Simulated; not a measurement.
**PdS2: reading a single point**

```xyz
3
Lattice="3.5293 0.0000 0.0000 -1.7646 3.0564 0.0000 0.0000 0.0000 5.0089" Properties=species:S:1:pos:R:3 pbc="T T T"
Pd    0.0000    0.0000    0.0000
S     0.0000    2.0376    1.2482
S     1.7646    1.0188    3.7607
```

Single point with PBE, no spin polarisation. Cutoff 420 eV, PAW datasets, 11×11×7 Γ-centred k mesh, fermi-dirac filling (width 0.1 eV).

Q: Where is the largest force?

A: The largest is on S2 (and as large on other atoms): 0.08 eV/Å, components (0.00, 0.00, 0.08). It makes 121° with the line to a nearest neighbour, Pd1 at 2.39 Å.

Q: Describe some of the short contacts.

A: Pd–S at 2.39 Å: least valence density 0.58 e/Å³ and ELF 0.43 there. Both are smooth PAW fields, read partly inside the augmentation spheres.

Q: Is there a gap?

A: It is a metal, with about 0.42 states/eV a cell as the mean within 0.25 eV of the Fermi level, mostly S p (76 %) and Pd d (18 %).

Q: What does the stress say?

A: The pressure is 3.3 GPa (compression positive), so with the atoms held at these fractions the cell would first expand. The principal stresses 1.5, 4.2, 4.2 GPa differ, so its shape would change too.

Origin: a known structure type with other elements, at an estimated volume, so it need not be a known compound.

Run time: the run behind this (3 atoms in its input) took 18 s on one thread (processor not recorded). The program was a development build.
